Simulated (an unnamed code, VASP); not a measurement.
**Two plane-wave programs on HgS**

POSCAR

```
HgS
1.0
    3.6461656500      0.0000000000      0.0000000000
   -1.8230828300      3.1576720800      0.0000000000
    0.0000000000      0.0000000000      5.8649832200
Hg S
1 1
Direct
    0.3333333300      0.6666666700      0.0000000000
    0.6666666700      0.3333333300      0.5000000000
```

File INCAR.step1:

```
SYSTEM = HgS
PREC = Accurate ; ENCUT = 600
EDIFF = 1E-5 ; ISMEAR = -1
SIGMA = 0.05 ; LREAL = .FALSE.
LASPH = .TRUE. ; NELM = 80
ALGO = Normal ; LWAVE = .TRUE.
LCHARG = .FALSE. ; GGA = PE
```

INCAR.step2

```
SYSTEM = HgS
PREC = Accurate ; ENCUT = 600
EDIFF = 1E-6 ; ISMEAR = -1
SIGMA = 0.05 ; LREAL = .FALSE.
LASPH = .TRUE. ; NELM = 80
ALGO = Normal ; ISIF = 3
LWAVE = .FALSE. ; LCHARG = .FALSE.
GGA = PE ; LHFCALC = .TRUE.
HFSCREEN = 0.3 ; PRECFOCK = Fast
IBRION = 2 ; NSW = 60
EDIFFG = -0.005 ; ISTART = 1
```

The input KPOINTS:

```
Automatic mesh
0
G
  4 4 3
  0 0 0
```

File input:

```
crystal:
  lattice:
    - [3.64616565, 0.0, 0.0]
    - [-1.82308283, 3.15767208, 0.0]
    - [0.0, 0.0, 5.86498322]
  atoms:
    - { symbol: Hg, position: [0.33333333, 0.66666667, 0.0] }
    - { symbol: S, position: [0.66666667, 0.33333333, 0.5] }
hamiltonian:
  xc: { exchange: pbe, correlation: pbe, exx: { coeff: 0.25, omega: 0.3 } }
  pseudopotentials: { kind: paw }
kpoints:
  mp_grid: { grid: [4, 4, 3] }
scf:
  occupations: { method: fermi_dirac, width: 0.05 }
output:
  forces: true
  stress: true
  eigenvalues: true
relax:
  f_tol: 0.01
  max_steps: 40
  cell: { stress_tol: 0.05 }
```

The cell was built by a generator and needn't be a form met in nature.

Alike in both runs: task relaxation of cell and atoms; functional HSE03; k mesh 4 × 4 × 3; occupations fermi-dirac, width 0.05 eV; no spin polarisation.

|  | VASP | unnamed code |
| --- | --- | --- |
| version | VASP 6.6.1 | unnamed code |
| potentials or method | VASP PAW PBE potentials, release 64 (Hg, S) | unnamed-code PAW |
| plane-wave cutoff (eV) | 600 | 420 |
| valence electrons in the cell | 18 | 26 |

The unnamed code gave:

| Quantity | Value |
| --- | --- |
| gap on the k mesh at the Fermi level, each at its own relaxed structure (eV) | none |
| relaxed volume (Å³/atom) | 20.16 |
| relaxed cell length with the largest relative difference (Å) | 2.828 |
| energy change over the relaxation (meV/atom) | -829 |

Task: What did VASP give for the same quantities?

Result: gap on the k mesh at the Fermi level, each at its own relaxed structure (eV): none; relaxed volume (Å³/atom): 20.27; relaxed cell length with the largest relative difference (Å): 2.833; energy change over the relaxation (meV/atom): -817.

A gap of «none» marks a metal or a gap that the smearing closes. The two sets of potentials don't hold the same shells in valence.

Caveats: the k mesh is coarse (spacing up to 0.50 Å⁻¹), so the values aren't converged, least of all with exact exchange; the volume moved by over 15 %; the PAW data sets were made with another functional, which shifts forces and pressure a little (VASP); the plane-wave basis is chosen anew once the cell has moved, so the energies of steps on either side of that aren't comparable (unnamed code); the PAW data sets come from PBE, with cores solved anew for the run's functional, which leaves a small shift of forces and pressure (unnamed code). The runs have no spin-orbit coupling, so splittings on Hg are missing.

Run times:

- unnamed code: 56 s of wall time on 1 NVIDIA H100 GPU, with 2 threads of an AMD EPYC 7R13 (Zen 3).

Each time is that of a single run on a shared host, so it is rough. The unnamed code's time covers its whole relaxation, of 12 steps. The unnamed code was a development build.
